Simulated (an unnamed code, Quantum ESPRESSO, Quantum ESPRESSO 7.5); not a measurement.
# H-CC-Cl chair, 1 layer in a field-effect set-up

How rigid are the bands of H-CC-Cl chair, 1 layer under field-effect doping?

Method: plane-wave DFT, PBE, GBRV ultrasoft pseudopotentials (geometry by the unnamed code with PAW datasets; geometry under PBE), in Quantum ESPRESSO 7.5.

## 1. The starting structure

The cell holds 4 atoms: 1 Cl, 2 C and 1 H. Its edges and angles: a = 2.508 Å, b = 2.508 Å, c = 25.357 Å, α = 90.0°, β = 90.0°, γ = 120.0°. Vacuum lies along c.

This sheet is a model structure: its symmetry is held, and its stability is not tested here.

## 2. Relaxation with the unnamed code

The geometry comes first, from a plane-wave PAW code, so that the later runs on this slab share one structure.

input.yaml

```yaml
crystal:
  lattice:
    - [2.508, 0.0, 0.0]
    - [-1.254, 2.1719917127, 0.0]
    - [0.0, 0.0, 25.3566666667]
  atoms:
    - { symbol: Cl, position: [0.6666666667, 0.3333333333, 0.4338109636] }
    - { symbol: C, position: [0.6666666667, 0.3333333333, 0.504009465] }
    - { symbol: C, position: [0.3333333333, 0.6666666667, 0.5239910609] }
    - { symbol: H, position: [0.3333333333, 0.6666666667, 0.5661890364] }
kpoints:
  mp_grid: { grid: [12, 12, 1] }
hamiltonian:
  xc: pbe
scf:
  occupations: { method: fermi_dirac, width: 0.05 }
  convergence: { dr2_threshold: 1.0e-08 }
efield:
  axis: 3
  dipole_correction: true
  ramp_position: 0.97
  ramp_width: 0.04
relax:
  f_tol: 0.01
  cell: { fix: [c, alpha, beta] }
output:
  write_potential: true
  write_density: true
  volumetric_format: npy
```

Run with:

```
$ dft run input.yaml --threads 4 --pin off --max-ram 8192MiB --backend cpu --events-out ev --progress --plain --runs-dir out
```

Numbers of over 12 decimals in the logs are rounded to 6 here.

What it wrote:

```text
Warning: relax.cell: scf.convergence.dr2_threshold = 1e-8 eV is looser than the 4e-10 eV advised for a relaxation that steers and ends on the stress (1e-10 eV for each atom of the cell: 4). What an SCF threshold leaves in a stress goes as its square root, and in the free energy as the threshold itself, and one threshold admits the most on a small cell: [figures from the program's tests cut] Set scf.convergence.dr2_threshold to 4e-10 eV or tighter. The threshold is an SCF's pass mark: one that does not reach it within its budget of iterations ends unconverged, or closes short of it on a stop that the run arms, and scf.convergence.dr2_threshold's page says what that costs each kind of run
Engine: dft, aarch64-unknown-linux-gnu
Pseudopotentials: kind: paw
Pseudopotential: Cl, paw, valence charge 7, recommended cutoff 420 eV (normal), Cl.paw
Pseudopotential: C, paw, valence charge 4, recommended cutoff 420 eV (normal), C.paw
Pseudopotential: H, paw, valence charge 1, recommended cutoff 420 eV (normal), H.paw
Functional definition: PBE
  parameter kappa = 0.804
  parameter beta = 0.066725
  exchange = pbe_x(kappa = kappa, mu = beta*pi^2/3)
  correlation = pbe_c(beta = beta)
Crystal: 4 atoms, lattice volume = 138.127 Å³
Basis set: ecut = 420 eV, 2695 PW (Γ), exchange–correlation on 36×36×360 points (8 copies of the dense FFT grid, shifted against one another)
Bands: 12, of which v1, the nominal top of the filled ones, is band 8 counted from 1 (7 counted from 0)
Symmetry: 6 space group operations
Space group: P3m1 (ITA 156), of the structure as read, at distance tolerance 5.2e-5 Å
k-points: 19 of 144 (time reversal used)
Non-local potential: Cl, projectors of the file, l = 0: 2, l = 1: 2, l = 2: 2
Non-local potential: C, projectors of the file, l = 0: 2, l = 1: 2, l = 2: 1
Non-local potential: H, projectors of the file, l = 0: 2, l = 1: 1
PAW form: soft (Blöchl's): semilocal exchange-correlation on the pseudo side does not see the compensation charge
PAW one-centre angular grid: Cl, 110 points (default); XC on 64 Gauss nodes
PAW one-centre angular grid: C, 110 points (default); XC on 64 Gauss nodes
PAW one-centre angular grid: H, 110 points (default); XC on 64 Gauss nodes
Initial density: superposition of atomic densities (neutral atoms: chi_scale 0, normalization atom), corrected by the library's trained network
Initial wavefunctions: pseudopotential atomic-orbital guess
Functional: x = pbe(κ = 0.804, μ = 0.219515), c = pbe(β = 0.066725)
SCF iter   1: F=—  HF=-1594.598037 eV  |F-HF|=—  |Δ(HF+E_count)|=         —  Δρ=1.12e-2  dr2=4.65e-1  ethr=1.77e-3  p=0.082 e·Å  D=1.07e-1 V/Å  ΔV_dip=-2.72 eV  dr2_dipole=1.24e-1  V_vac-E_F(+/−)=0.90/3.62 eV  ⟨swp⟩=8.7  Hψ=1907  notcnv=0
efield: sawtooth ramp at fractional position 0.9700 (set: `efield.ramp_position`, or a place that a band, a saddle search or an elastic batch's reference lends), width 0.0400; the density the first Hamiltonian is built on has a dipole p = 0.082 e·Å; the dipole correction subtracts the counter field D = 1.07e-1 V/Å, which shifts the + side's vacuum level by -2.72 eV against the − side's; the planar-averaged density in the ramp window peaks in size at 3.8e-6 e/Å³
preconditioner: auto → LDOS  [insulator: Δε(μ)=0.188 eV  Ē_g=13.833 eV  σ=0.050 eV  W_gap=0.60  n_scr=14 (ndim 8)  ℏωp=12.6 eV  f_vac=0.728  D(μ)=1.10/eV (n_scr^D=8)  ε∞_Penn≈1.8  β→1.0]
SCF iter   2: F=—  HF=-1594.495331 eV  |F-HF|=—  |Δ(HF+E_count)|=   1.03e-1  Δρ=5.45e-3  dr2=9.63e-2  ethr=1.77e-3  p=0.040 e·Å  D=5.30e-2 V/Å  ΔV_dip=-1.34 eV  dr2_dipole=2.00e-3  V_vac-E_F(+/−)=1.40/2.74 eV  ⟨swp⟩=2.6  Hψ=573  notcnv=0
SCF iter   3: F=—  HF=-1594.488813 eV  |F-HF|=—  |Δ(HF+E_count)|=   6.52e-3  Δρ=3.77e-3  dr2=7.56e-2  ethr=6.02e-4  p=0.038 e·Å  D=5.04e-2 V/Å  ΔV_dip=-1.28 eV  dr2_dipole=2.28e-2  V_vac-E_F(+/−)=1.63/2.91 eV  ⟨swp⟩=3.3  Hψ=476  notcnv=0
SCF iter   4: F=—  HF=-1594.477298 eV  |F-HF|=—  |Δ(HF+E_count)|=   1.15e-2  Δρ=9.42e-4  dr2=1.98e-2  ethr=4.72e-4  p=0.027 e·Å  D=3.51e-2 V/Å  ΔV_dip=-0.89 eV  dr2_dipole=6.00e-3  V_vac-E_F(+/−)=1.79/2.68 eV  ⟨swp⟩=3.3  Hψ=499  notcnv=0
SCF iter   5: F=—  HF=-1594.476042 eV  |F-HF|=—  |Δ(HF+E_count)|=   1.26e-3  Δρ=6.60e-4  dr2=4.99e-3  ethr=1.23e-4  p=0.017 e·Å  D=2.22e-2 V/Å  ΔV_dip=-0.56 eV  dr2_dipole=1.35e-3  V_vac-E_F(+/−)=2.03/2.59 eV  ⟨swp⟩=2.7  Hψ=344  notcnv=0
SCF iter   6: F=—  HF=-1594.475656 eV  |F-HF|=—  |Δ(HF+E_count)|=   3.86e-4  Δρ=3.10e-4  dr2=4.24e-4  ethr=3.12e-5  p=0.010 e·Å  D=1.32e-2 V/Å  ΔV_dip=-0.33 eV  dr2_dipole=3.82e-5  V_vac-E_F(+/−)=2.25/2.58 eV  ⟨swp⟩=2.3  Hψ=316  notcnv=0
SCF iter   7: F=—  HF=-1594.475618 eV  |F-HF|=—  |Δ(HF+E_count)|=   3.84e-5  Δρ=1.29e-4  dr2=3.96e-5  ethr=2.65e-6  p=0.009 e·Å  D=1.20e-2 V/Å  ΔV_dip=-0.30 eV  dr2_dipole=9.66e-8  V_vac-E_F(+/−)=2.30/2.60 eV  ⟨swp⟩=2.3  Hψ=437  notcnv=0
SCF iter   8: F=—  HF=-1594.475628 eV  |F-HF|=—  |Δ(HF+E_count)|=   1.02e-5  Δρ=4.21e-5  dr2=9.40e-6  ethr=2.47e-7  p=0.009 e·Å  D=1.19e-2 V/Å  ΔV_dip=-0.30 eV  dr2_dipole=8.10e-7  V_vac-E_F(+/−)=2.31/2.61 eV  ⟨swp⟩=2.3  Hψ=390  notcnv=0
SCF iter   9: F=—  HF=-1594.475627 eV  |F-HF|=—  |Δ(HF+E_count)|=   1.32e-6  Δρ=1.06e-5  dr2=1.28e-6  ethr=5.87e-8  p=0.009 e·Å  D=1.19e-2 V/Å  ΔV_dip=-0.30 eV  dr2_dipole=1.48e-7  V_vac-E_F(+/−)=2.32/2.62 eV  ⟨swp⟩=2.5  Hψ=364  notcnv=0
SCF iter  10: F=—  HF=-1594.475627 eV  |F-HF|=—  |Δ(HF+E_count)|=   3.84e-7  Δρ=2.70e-6  dr2=4.93e-8  ethr=8.00e-9  p=0.009 e·Å  D=1.18e-2 V/Å  ΔV_dip=-0.30 eV  dr2_dipole=6.24e-9  V_vac-E_F(+/−)=2.33/2.63 eV  ⟨swp⟩=1.7  Hψ=269  notcnv=0
SCF iter  11: F=-1594.475627 eV  HF=-1594.475627 eV  |F-HF|=2.67e-9  |Δ(HF+E_count)|=   6.30e-8  Δρ=9.09e-7  dr2=6.75e-9  ethr=6.25e-11  p=0.009 e·Å  D=1.17e-2 V/Å  ΔV_dip=-0.30 eV  dr2_dipole=3.31e-9  V_vac-E_F(+/−)=2.33/2.63 eV  ⟨swp⟩=10.2  Hψ=1613  notcnv=0
SCF 1 converged in 11 iterations: F = -1594.475627 eV  dr2 = 6.75e-9
  greatest PAW one-centre occupation: 0.922 electrons in one spin orbital (limit 2), on the Cl atom at site 0 (counted from 0), in its partial waves of l = 0
relax step   1: F+E_penalty+E_count = -1594.47562738 eV  Δ(F+E_penalty+E_count) = +0.000e0 eV  max|allowed force component| = 2.496e0 eV/Å  Δτ_max = 0.0000 Å  P = +8.690 GPa  Ω = 138.127 Å³  fix = [c, alpha, beta]  reactions: c +1.388 GPa  (11 SCF iters, accepted)
Crystal: 4 atoms, lattice volume = 151.923 Å³
Basis set: ecut = 420 eV, 3043 PW (Γ), exchange–correlation on 36×36×360 points (8 copies of the dense FFT grid, shifted against one another)
[...]
relax step  12: F+E_penalty+E_count = -1595.49567402 eV  Δ(F+E_penalty+E_count) = -6.281e-4 eV  max|allowed force component| = 4.354e-3 eV/Å  Δτ_max = 0.0000 Å  P = +0.037 GPa  Ω = 167.099 Å³  fix = [c, alpha, beta]  reactions: c +0.010 GPa  stress off target by 5.03e-2 GPa on what of the cell is left free  SCF on the basis re-selected at this cell (its energy is not comparable with the rows above)  (7 SCF iters)
relax step  13: F+E_penalty+E_count = -1595.49561013 eV  Δ(F+E_penalty+E_count) = +6.389e-5 eV  max|allowed force component| = 8.821e-5 eV/Å  Δτ_max = 0.0002 Å  P = -0.000 GPa  Ω = 167.268 Å³  energy of the carried Pulay correction = -9.100e-5 eV  fix = [c, alpha, beta]  reactions: c -0.000 GPa  (6 SCF iters, accepted)
iter 1 solved again at ethr=2.17e-6 eV; its pass at ethr=3.10e-3 eV (dr2=3.47e-4 eV) is discarded
SCF iter   1: F=—  HF=-1595.495619 eV  |F-HF|=—  |Δ(HF+E_count)|=         —  Δρ=1.13e-5  dr2=2.37e-8  ethr=2.17e-6  p=0.075 e·Å  D=8.16e-2 V/Å  ΔV_dip=-2.07 eV  dr2_dipole=2.75e-9  V_vac-E_F(+/−)=1.18/3.25 eV  ⟨swp⟩=3.3  Hψ=2351  notcnv=0
efield: sawtooth ramp at fractional position 0.9700 (set: `efield.ramp_position`, or a place that a band, a saddle search or an elastic batch's reference lends), width 0.0400; the density the first Hamiltonian is built on has a dipole p = 0.075 e·Å; the dipole correction subtracts the counter field D = 8.16e-2 V/Å, which shifts the + side's vacuum level by -2.07 eV against the − side's; the planar-averaged density in the ramp window peaks in size at 2.2e-6 e/Å³
eigensolver tolerance schedule: the retry pair's looser diagonalisation over-reported the residual by 14646.34 of it (diagonalisation noise at an unbounded share of the residual, at the tolerance the schedule requests for it); recorded, not acted on — ethr = c·dr2/N_el stays at c = 1.0e-1
preconditioner: auto → none  [insulator: Δε(μ)=0.510 eV  Ē_g=12.858 eV  σ=0.050 eV  W_gap=0.99  n_scr=14 (ndim 8)  ℏωp=11.5 eV  f_vac=0.748  D(μ)=0.01/eV (n_scr^D=0)  ε∞_Penn≈1.8]
SCF iter   2: F=—  HF=-1595.495661 eV  |F-HF|=—  |Δ(HF+E_count)|=   4.15e-5  Δρ=5.62e-6  dr2=1.95e-8  ethr=1.48e-10  p=0.076 e·Å  D=8.17e-2 V/Å  ΔV_dip=-2.07 eV  dr2_dipole=3.25e-9  V_vac-E_F(+/−)=1.18/3.25 eV  ⟨swp⟩=4.1  Hψ=627  notcnv=0
iter 3 met the thresholds in force, and the SCF goes on: an eigenvalue changes by 37.26 meV, over its tolerance of 3.16 meV (output.eigenvalues, Limitations)
SCF iter   3: F=-1595.495684 eV  HF=-1595.495667 eV  |F-HF|=1.74e-5  |Δ(HF+E_count)|=   5.84e-6  Δρ=4.48e-6  dr2=9.03e-9  ethr=6.25e-11  p=0.075 e·Å  D=8.17e-2 V/Å  ΔV_dip=-2.07 eV  dr2_dipole=1.25e-9  V_vac-E_F(+/−)=1.18/3.25 eV  ⟨swp⟩=10.3  Hψ=1882  notcnv=0
iter 4 met the thresholds in force, and the SCF goes on: an eigenvalue changes by 29.98 meV, over its tolerance of 3.16 meV (output.eigenvalues, Limitations)
SCF iter   4: F=-1595.495684 eV  HF=-1595.495672 eV  |F-HF|=1.18e-5  |Δ(HF+E_count)|=   5.63e-6  Δρ=3.13e-6  dr2=1.21e-9  ethr=5.64e-11  p=0.075 e·Å  D=8.17e-2 V/Å  ΔV_dip=-2.07 eV  dr2_dipole=8.80e-11  V_vac-E_F(+/−)=1.18/3.25 eV  ⟨swp⟩=8.9  Hψ=1743  notcnv=0
Mixer restart at iter 4: flushing history
SCF iter   5: F=-1595.495684 eV  HF=-1595.495684 eV  |F-HF|=4.15e-9  |Δ(HF+E_count)|=   1.19e-5  Δρ=8.65e-7  dr2=6.83e-9  ethr=7.58e-12  p=0.075 e·Å  D=8.17e-2 V/Å  ΔV_dip=-2.07 eV  dr2_dipole=4.57e-10  V_vac-E_F(+/−)=1.18/3.25 eV  ⟨swp⟩=9.3  Hψ=1870  notcnv=0
SCF 14 converged in 5 iterations: F = -1595.495684 eV  dr2 = 6.83e-9
relax step  14: F+E_penalty+E_count = -1595.49568432 eV  Δ(F+E_penalty+E_count) = -7.419e-5 eV  max|allowed force component| = 1.054e-4 eV/Å  Δτ_max = 0.0000 Å  P = +0.000 GPa  Ω = 167.268 Å³  fix = [c, alpha, beta]  reactions: c -0.001 GPa  stress off target by 5.07e-4 GPa on what of the cell is left free  SCF on the basis re-selected at this cell (its energy is not comparable with the rows above)  (5 SCF iters)
basis re-selected at this cell: Δ(F+E_penalty+E_count) = -7.419e-5 eV, ΔP = +0.000 GPa vs the last step (what re-selecting the basis moved, of the pressure what is left beyond the Pulay correction that the steps carried, after the strain that the cell walked since its last selection, with what the two solves' SCF thresholds leave and, on support functions, any second-order correction that the steps lacked; it is no m [...]
WARN: The input density's exchange-correlation potential varies sharply where the density is thin. Do not read a vacuum level from v_tot or v_xc, or from such a field of the output density. On a cell that repeats whose density bears no net charge and no dipole along the vacuum's axis use v_es (v_loc + v_h of the components); under efield.dipole_correction with no amplitude use v_es + v_field, which holds any external [...]
SCF converged after 5 iterations
an eigenvalue changed by more than its tolerance at an iteration that met the thresholds in force, so the SCF went on 2 times, its first undamped step at iteration 4: the last check found none over its tolerance
Free energy (F): -1595.495684 eV
Harris-Foulkes:  -1595.495684 eV  (|F-HF|=4.15e-9)
Internal energy: -1595.495578 eV  (E = F + TS)
E sigma→0 (E₀):  -1595.495631 eV
Entropy (-TS):   -0.000107 eV (-0.027 meV/atom)
Fermi energy:    0.236723 eV
Dipole field:    D = 0.081687 V/Å  (p = 0.075510 e·Å, saw-weighted, corrected)
Work function:   Φ+ = 1.1803 eV   Φ− = 3.2516 eV
Levels:          The Fermi level and band energies are counted from a zero that moves with the ramp; work functions are not
--- Per-component energies (eV) ---
  E_band       = -146.793898
  E_kinetic    = 353.006989
  E_local      = -10701.128512  (includes V_loc(G=0)·N_el)
  E_nonlocal   = 82.673882
  E_hartree    = 5190.102985
  E_xc         = -211.696801
  E_vxc        = -252.172723  (∫ρ·V_xc dr)
  E_paw        = -857.344820  (= ΣΔE_a)
  E_vpaw       = -9.642805  (= ΣTr[D̂ρ^β])
  E_aug_tail   = -0.001273  (compensation charges beyond the density's cutoff)
  E_efield     = 0.003084  (sawtooth field / dipole correction)
  E_vefield    = 0.260909  (∫n·V_field dr)
  E_ewald      = 4548.888887
  E_smearing   = -0.000107  (= −TS)
  E_closure    = 0.000000  (closes the sum)
  Σ components = -1595.495684   (vs F -1595.495684, Δ=0.00e0)
--- Forces (eV/Å), atoms counted from 1 ---
  atom   1  Cl    -0.00000000    -0.00000000    -0.00012176
  atom   2  C      0.00000000     0.00000000     0.00008238
  atom   3  C      0.00000000    -0.00000000     0.00004295
  atom   4  H      0.00000000     0.00000000    -0.00006915
  max |Σ_I F_I| component: 6.56e-5 eV/Å
--- Stress (GPa, compression-positive) ---
        0.000507       0.000000       0.000000
        0.000000       0.000507       0.000000
        0.000000       0.000000      -0.000646
  P = ⅓ Tr σ = 0.0001 GPa (0.001 kbar)
--- Band table (eV; the first three rows and the last of 19) ---
  k-point 0: bands = [... 4 lower, -4.2793, -4.2793, -0.0346, -0.0346, 0.4692, 1.6043, 2.0606, 2.8342]
  k-point 1: bands = [... 4 lower, -4.9676, -4.5190, -0.6446, -0.1462, 0.6340, 1.7821, 2.2054, 2.9718]
  k-point 2: bands = [... 4 lower, -5.9785, -5.0849, -2.0136, -0.4586, 1.1176, 2.2210, 2.4823, 3.2151]
  k-point 18: bands = [... 4 lower, -8.0321, -6.6576, -5.3605, -4.8070, 3.6124, 4.6762, 6.4583, 7.7733]
--- Relaxed structure (11 steps of the walk, 10 accepted, 3 SCFs on fresh bases) ---
  F+E_penalty+E_count = -1595.49568432 eV   max|allowed force component| = 1.054e-4 eV/Å   (the final SCF, on the basis selected at the relaxed cell)
  cell:  # Å, volume = 167.2680 Å³
    - [2.759910, 0.0, 0]
    - [-1.379955, 2.390153, 0]
    - [0, 0, 25.3566666667]
  atoms:
    - { symbol: Cl, position: [0.666667, 0.333333, 0.434681] }
    - { symbol: C, position: [0.666667, 0.333333, 0.504222] }
    - { symbol: C, position: [0.333333, 0.666667, 0.522753] }
    - { symbol: H, position: [0.333333, 0.666667, 0.566344] }
```

It took 14 s on 4 threads of Arm Neoverse V2, shared host; peak memory 0.41 GiB.

The steps of the relaxation:

```tsv
step	energy less that of the first step (eV)	largest force component (eV/Å)	pressure (GPa)	volume (Å³)
1	0.0000	2.4961	8.69	138.13
2	-0.7325	1.0666	3.96	151.92
3	-0.9489	0.6938	0.64	161.85
4	-0.9695	0.4273	-0.18	165.64
5	-0.9732	0.1068	-0.03	166.03
6	-0.9734	0.0254	-0.03	166.02
7	-0.9734	0.0034	-0.04	166.00
8*	-1.0186	0.0212	0.25	166.00
9	-1.0194	0.0098	0.08	166.90
10	-1.0189	0.2077	-0.02	167.30
11	-1.0194	0.0044	0.04	167.10
12*	-1.0200	0.0044	0.04	167.10
13	-1.0200	0.0001	0.00	167.27
14*	-1.0201	0.0001	0.00	167.27
```

Relaxation steps marked * repeat the geometry before them on a plane-wave basis chosen anew for their cell, so energy and pressure can jump there. Relaxation step 10 was tried and not accepted.

Forces are held to the 6 operations that the run works with; a distortion that breaks them can't arise in this run.

```tsv
cell as run	before	after	change
a (Å)	2.508	2.760	+10.0 %
b (Å)	2.508	2.760	+10.0 %
```

The atoms that moved most (Å, along periodic axes as changes of fractional coordinates times the final cell, across vacuum about the mean position):

```tsv
atom	dx	dy	dz	length
C3	0.000	0.000	-0.031	0.031
Cl1	0.000	0.000	0.022	0.022
C2	0.000	0.000	0.005	0.005
```

Final coordinates:

```cif
data_structure
_symmetry_space_group_name_H-M 'P 1'
_symmetry_Int_Tables_number 1
_cell_length_a 2.7599
_cell_length_b 2.7599
_cell_length_c 25.3567
_cell_angle_alpha 90.000
_cell_angle_beta 90.000
_cell_angle_gamma 120.000
_cell_volume 167.27
loop_
_atom_site_label
_atom_site_type_symbol
_atom_site_fract_x
_atom_site_fract_y
_atom_site_fract_z
_atom_site_occupancy
Cl1 Cl 0.66667 0.33333 0.43468 1
C2 C 0.66667 0.33333 0.50422 1
C3 C 0.33333 0.66667 0.52275 1
H4 H 0.33333 0.66667 0.56634 1
```

Read from the output:

```
free energy                                                      : -1595.4957 eV
energy at zero smearing                                          : -1595.4956 eV
Fermi energy                                                     : 0.2367 eV
gap by band count                                                : 0.5038 eV
symmetry operations                                              : 6
dipole along the normal                                          : 0.07551 e·Å
vacuum level at the upper face over a Fermi level inside the gap : 1.180 eV
vacuum level at the lower face over a Fermi level inside the gap : 3.252 eV
```

(Continued in part 2 of 8.)

[Logs are printed without paths, hosts, clocks, repeated set-up lines and the standing remarks that a program may print on its own settings, such as how far it seeks lower states.]

[Hosts, paths, dates, database ids (printed as entryN), source tags and the programs' standing remarks are cut or masked in the printed files.]

[Maps of the electrostatic potential energy from the unnamed code leave out the sawtooth potential of an applied field or a dipole correction, so their vacuum need not be flat; planar profiles and work functions include it.]
